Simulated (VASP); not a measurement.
# AsH₃: saddle point by the improved dimer method

AsH₃, molecule in box, 4 atoms in the cell.

| Functional | Barrier (eV) | Barrier with zero-point energies (eV) | Imaginary frequency (cm⁻¹) | Imaginary modes at the saddle | Attempt frequency (THz) | Time (s) |
|---|---|---|---|---|---|---|
| PBE0 | 1.735 | 1.699 | 1030 | 1 | 29.0 | 1465 |
| HSE06 | 1.738 | 1.705 | 1043 | 1 | 28.3 | 4193 |

Limits: the rate treats all free modes as harmonic and leaves out rotations of the whole molecule.

## Input of the first row

INCAR.step1:
```
SYSTEM = AsH3
  PREC = Normal
  ENCUT = 250
  EDIFF = 1E-7
  ISMEAR = 0
  SIGMA = 0.01
  ISYM = 0
  LREAL = .False.
  LASPH = .True.
  NELM = 100
  ALGO = All
  LWAVE = .False.
  LCHARG = .False.
  GGA = PE
  LHFCALC = .True.
  AEXX = 0.25
  TIME = 0.4
  PRECFOCK = Fast
  IBRION = 2
  NSW = 100
  ISIF = 2
  EDIFFG = -0.005
  POTIM = 0.5
```

INCAR.step2, as INCAR.step1 but for:
```
- IBRION = 2
- NSW = 100
- ISIF = 2
- EDIFFG = -0.005
- POTIM = 0.5
+ IBRION = 5
+ NFREE = 2
+ POTIM = 0.015
+ NSW = 1
```

INCAR.step3, as INCAR.step2 but for:
```
- IBRION = 5
- NFREE = 2
- POTIM = 0.015
- NSW = 1
+ IBRION = 44
+ NSW = 600
+ EDIFFG = -0.01
```

KPOINTS:
```
k-points
0
Gamma
  1 1 1
```

POSCAR.step1:
```
AsH3
1.0
    9.0000000000      0.0000000000      0.0000000000
    0.0000000000      9.5000000000      0.0000000000
    0.0000000000      0.0000000000      9.0000000000
As H
1 3
Direct
    0.4581375000      0.5000000000      0.5716593143
    0.5987469208      0.5000000000      0.4761135619
    0.3878327896      0.6153623130      0.4761135619
    0.3878327896      0.3846376870      0.4761135619
```

POSCAR.step2:
```
AsH3
1.0
    9.0000000000      0.0000000000      0.0000000000
    0.0000000000      9.5000000000      0.0000000000
    0.0000000000      0.0000000000      9.0000000000
As H
1 3
Direct
    0.4581375000      0.5000000000      0.5000000000
    0.6255875000      0.5000000000      0.5000000000
    0.3744125000      0.6373835352      0.5000000000
    0.3744125000      0.3626164648      0.5000000000
```

POSCAR.step3:
```
AsH3
1.0
    9.0000000000      0.0000000000      0.0000000000
    0.0000000000      9.5000000000      0.0000000000
    0.0000000000      0.0000000000      9.0000000000
As H
1 3
Direct
    0.4581375000      0.5000000000      0.5000000000
    0.6255875000      0.5000000000      0.5000000000
    0.3744125000      0.6373835352      0.5000000000
    0.3744125000      0.3626164648      0.5000000000

   -0.0000043918      0.0000008309     -0.0253696178
   -0.0000337697     -0.0000388863      0.5750052526
   -0.0000941459     -0.0000542362      0.5782798923
   -0.0000378630      0.0000327464      0.5782021196
```

POSCAR.step4:
```
AsH3
1.0
    9.0000000000      0.0000000000      0.0000000000
    0.0000000000      9.5000000000      0.0000000000
    0.0000000000      0.0000000000      9.0000000000
As H
1 3
Direct
    0.4580628525      0.5000000003      0.4999951070
    0.6216591841      0.5000000017      0.5000018416
    0.3764139805      0.6343434038      0.5000018111
    0.3764139828      0.3656565941      0.5000017834
```

POSCAR.step5:
```
AsH3
1.0
    9.0000000000      0.0000000000      0.0000000000
    0.0000000000      9.5000000000      0.0000000000
    0.0000000000      0.0000000000      9.0000000000
As H
1 3
Direct
    0.4860550037      0.4999999761      0.5660738616
    0.5816057520      0.4999999951      0.4251995989
    0.3824446474      0.6129051503      0.5043633077
    0.3824445969      0.3870948785      0.5043632317
```

Commands (each step's output is kept before the next begins):
```
cat potpaw_PBE.64/As/POTCAR potpaw_PBE.64/H/POTCAR > POTCAR
cp INCAR.step1 INCAR
cp POSCAR.step1 POSCAR
mpirun -np 2 vasp_gam > vasp.out
cp INCAR.step2 INCAR
cp POSCAR.step2 POSCAR
mpirun -np 2 vasp_gam > vasp.out
# the block under the positions in POSCAR is the starting axis: the most unstable mode of the Hessian, divided by the root of the mass
cp INCAR.step3 INCAR
cp POSCAR.step3 POSCAR
mpirun -np 2 vasp_gam > vasp.out
# POSCAR: the saddle point
cp INCAR.step2 INCAR
cp POSCAR.step4 POSCAR
mpirun -np 2 vasp_gam > vasp.out
# POSCAR: the relaxed minimum
cp POSCAR.step5 POSCAR
mpirun -np 2 vasp_gam > vasp.out
```

Changes of the last row against the first:
```
(all steps)
- AEXX = 0.25
+ HFSCREEN = 0.2
```

VASP 6.6.1 took 1465 s on 2 cores (Intel Xeon Platinum 8259CL @ 2.50GHz (Skylake/Cascade Lake)), a shared host.
